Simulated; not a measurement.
Theory: DFT PBE, scalar-relativistic, plane waves, PAW. Settings of the last relaxation (12-atom cell): 420 eV, 8×8×2 k points, Gaussian smearing of 0.02 eV, no spin polarisation.

The zero of energy is the elements' standard structures at the same level (O₂ as a molecule); no fitted shifts are applied. The references include grey tin.

Question: Give a relaxed trial structure of a tetragonal semiconductor with formula SnGe5O6, with a gap near 1.1 eV, a formation energy near −1.08 eV/atom and about 16 Å³ per atom, in a cell of 12 atoms. Its symmetry should be P4mm (No. 99).

Answer: SnGe5O6, space group P4mm (No. 99). Sn is surrounded by 4 O at 2.21 Å; around Ge on its first site lie 4 O at 2.10 Å; Ge on its second site has 4 O at 2.11 Å; O on its first site is surrounded by 4 Ge at 2.10 Å and 4 O at 2.59 Å; 5 more sites not described.

Space group P4mm (No. 99). a = 3.670 Å, b = 3.670 Å, c = 13.983 Å, α = 90.00°, β = 90.00°, γ = 90.00°
| atom | site | symmetry | x | y | z |
| --- | --- | --- | --- | --- | --- |
| Sn | 1a | 4mm | 0.0000 | 0.0000 | 0.7475 |
| Ge | 1a | 4mm | 0.0000 | 0.0000 | 0.0787 |
| Ge | 1a | 4mm | 0.0000 | 0.0000 | 0.4053 |
| Ge | 1b | 4mm | 0.5000 | 0.5000 | 0.2583 |
| Ge | 1b | 4mm | 0.5000 | 0.5000 | 0.5859 |
| Ge | 1b | 4mm | 0.5000 | 0.5000 | 0.9326 |
| O | 2c | 2mm. | 0.5000 | 0.0000 | 0.0051 |
| O | 2c | 2mm. | 0.5000 | 0.0000 | 0.3315 |
| O | 2c | 2mm. | 0.5000 | 0.0000 | 0.6592 |

- Volume per atom: 15.7 Å³
- Density: 5.1 g/cm³
- Energy over the elements: −1.077 eV/atom
- Gap on the 8×8×2 mesh of the 12-atom cell: 1.10 eV

The cell was found from a structure generator's guess, not taken from experiment. Other answers may fit too; this one was computed.

Weakly bound directions are ill-defined at this level, which has no dispersion term. Kohn–Sham gaps at this level usually fall short of measured ones. Symmetry constrained the relaxation, so the result can be a saddle point.

Wall times with 12 atoms in the input, where recorded: PBE single point, 42 s; PBE cell relaxation (2 runs), 6.2 to 6.4 min each. They ran on one thread of Intel Xeon at 2.5 GHz (Skylake/Cascade Lake). Launch command: `dft run input.yaml --threads 1 --pin off --max-ram 2560MiB --backend cpu --events-out ev --progress --plain --runs-dir out`. Each time covers all that its run computed. The hosts were shared, and the program was a development build.
